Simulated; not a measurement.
Method: DFT PBE, scalar-relativistic, plane waves, PAW. Settings: cutoff 420 eV, Γ-centred meshes spaced at most about 0.3 Å⁻¹, and about 0.25 Å⁻¹ or finer for metals (2π included), Gaussian smearing. No spin polarisation.

Temperature and zero-point effects are left out.

**Question.** Order these relaxed structures of Sc4As3 by energy, lowest first, with the energy over the lowest of them.
A.

Space group Cmmm (No. 65). a = 7.608 Å, b = 10.764 Å, c = 3.841 Å, α = 90.00°, β = 90.00°, γ = 90.00°
| atom | site | symmetry | x | y | z |
| --- | --- | --- | --- | --- | --- |
| Sc | 4h | 2mm | 0.2488 | 0.0000 | 0.5000 |
| Sc | 4i | m2m | 0.5000 | 0.7488 | 0.0000 |
| As | 4f | ..2/m | 0.2500 | 0.7500 | 0.5000 |
| As | 2a | mmm | 0.0000 | 0.0000 | 0.0000 |

B.

Space group I4/mmm (No. 139). a = 5.411 Å, b = 5.411 Å, c = 10.768 Å, α = 90.00°, β = 90.00°, γ = 90.00°
```tsv
atom	site	symmetry	x	y	z
Sc	4e	4mm	0.0000	0.0000	0.2535
Sc	4c	mmm.	0.0000	0.5000	0.0000
As	2b	4/mmm	0.5000	0.5000	0.0000
As	4d	-4m2	0.0000	0.5000	0.2500
```

C.

Space group I-43d (No. 220). a = 8.178 Å, b = 8.178 Å, c = 8.178 Å, α = 90.00°, β = 90.00°, γ = 90.00°
```json
{"atom": "Sc", "site": "16c", "symmetry": ".3.", "x": "0.9302", "y": "0.4302", "z": "0.0698"}
{"atom": "As", "site": "12a", "symmetry": "-4..", "x": "0.2500", "y": "0.3750", "z": "0.0000"}
```

**Answer.** C (0 meV/atom), A (89 meV/atom), B (100 meV/atom). Counting As atoms around Sc (those within 1.25 times the shortest such distance or 1.15 times the sum of covalent radii; a slash parts the counts of unlike sites): C has Sc 6; A has Sc 4/5; B has Sc 4/5. All come from invented guesses.

The k mesh leaves some 4 meV/atom of noise in the energy of each metallic cell. Cells relaxed within their symmetry can be saddle points. Some candidate types were left out of the draw beforehand, so a known form may be missing.
